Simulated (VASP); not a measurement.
A run of VASP 6.6.1 is set up as follows.

Contents of INCAR:

```
ALGO = Normal ; EDIFF = 1E-6
ENCUT = 520 ; GGA = PE
ISIF = 2 ; ISMEAR = 0
ISPIN = 2 ; LASPH = True
LCHARG = False ; LORBIT = 11
LREAL = False ; LWAVE = False
MAGMOM = 0 0 0 0 1 1 ; NBANDS = 25
NELM = 150 ; PREC = Accurate
SIGMA = 0.1
```

Contents of KPOINTS:

```
k-points
0
Gamma
  4 4 4
```

POSCAR

```
Al2O
1.0
    0.0000000000      3.6248322484      3.6248322484
    3.6248322484      0.0000000000      3.6248322484
    3.6248322484      3.6248322484      0.0000000000
Al O
4 2
Direct
    0.6250000000      0.1250000000      0.6250000000
    0.6250000000      0.6250000000      0.1250000000
    0.1250000000      0.6250000000      0.6250000000
    0.6250000000      0.6250000000      0.6250000000
    0.0000000000      0.0000000000      0.0000000000
    0.2500000000      0.2500000000      0.2500000000
```

Potentials or basis: VASP PAW PBE potentials, release 64 (Al, O).

Launch:

```sh
$ cat potpaw_PBE.64/Al/POTCAR potpaw_PBE.64/O/POTCAR > POTCAR
$ mpirun -np 1 vasp_std > vasp.out
```

Problem. Estimate the net moment.

Solution. 0.01 μB per cell.

Problem. Estimate the pressure.

Solution. 0.2 GPa.

Problem. Estimate the band gap on the k mesh.

Solution. None (metal or under the smearing width).

Caveat: the k mesh is coarse (spacing up to 0.38 Å⁻¹), so the values aren't converged.

Run time: the PBE single point behind this (6 atoms in its input) needed 33 s on one MPI rank of Intel Xeon 6975P-C (Granite Rapids). The host was shared, so the time is rough.
